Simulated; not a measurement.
## Mg started on an Al site next to Al started in the widest void in zincblende AlP, 65 atoms, charge 0

All numbers come from an electronic-structure code (PAW, plane waves, no spin–orbit coupling) at the single k point (¼, ¼, ¼) without its symmetry partners. The atoms were relaxed with PBEsol in a fixed cell; other functionals are single points on those atoms unless said otherwise. The valence top and gap of the host come from its small cell on a dense mesh, with the band extrema sought between the mesh points, lined up by the mean potential, PBEsol gap 1.45 eV, HSE06 gap 2.28 eV, r²SCAN gap 1.92 eV.

Cell: a = 10.940 Å, b = 10.940 Å, c = 10.940 Å, α = 90.00°, β = 90.00°, γ = 90.00°.

Nearest atoms after relaxation, from the placed atom (for vacancies from the middle of the vacant sites): P at 2.35 Å, Al at 2.60 Å, P at 2.62 Å, P at 2.63 Å, P at 2.63 Å, Al at 3.57 Å, Al at 3.57 Å, Al at 3.57 Å.

Chemical potentials μ are those of reference phases of the elements at zero temperature by the same functional (the usual solids, diamond for C, grey Sn, and the molecules H2, N2, O2, F2, Cl2, Br2 and S8).

```tsv
functional	E(defect) − E(host) − Σ nμ + q·E_VBM (eV)	monopole (eV)	alignment (eV)	formation energy at E_F = VBM (eV)	moment (μB)	wall time, shared host
PBEsol	2.37	0.00	0.00	2.37	0 (no spin)	6.3 s on NVIDIA GB300 (relaxation)
HSE06	3.05	0.00	0.00	3.05	0 (no spin)	20 s on NVIDIA GB300
r²SCAN	3.09	0.00	0.00	3.09	0 (no spin)	5.2 s on NVIDIA GB300
```

HSE06 one-electron levels near the gap (the ten most localised at most), from the host's valence top:

| level (eV) | spin | filling | atoms sharing it | element of the atom with most weight |
| --- | --- | --- | --- | --- |
| -0.16 | both | 2.00 | 50.3 | spread |
| -0.16 | both | 2.00 | 50.3 | spread |
| 1.57 | both | 2.00 | 15.3 | Al |

r²SCAN one-electron levels near the gap (the ten most localised at most), from the host's valence top:

| level (eV) | spin | filling | atoms sharing it | element of the atom with most weight |
| --- | --- | --- | --- | --- |
| -0.14 | both | 2.00 | 50.0 | spread |
| -0.14 | both | 2.00 | 50.1 | spread |
| 1.45 | both | 2.00 | 16.6 | Al |

All elements are taken at their own reference at once; growth conditions shift these energies, within the limits that competing phases set.

One k point and a cell of this size can leave errors of several tenths of an eV in such numbers.
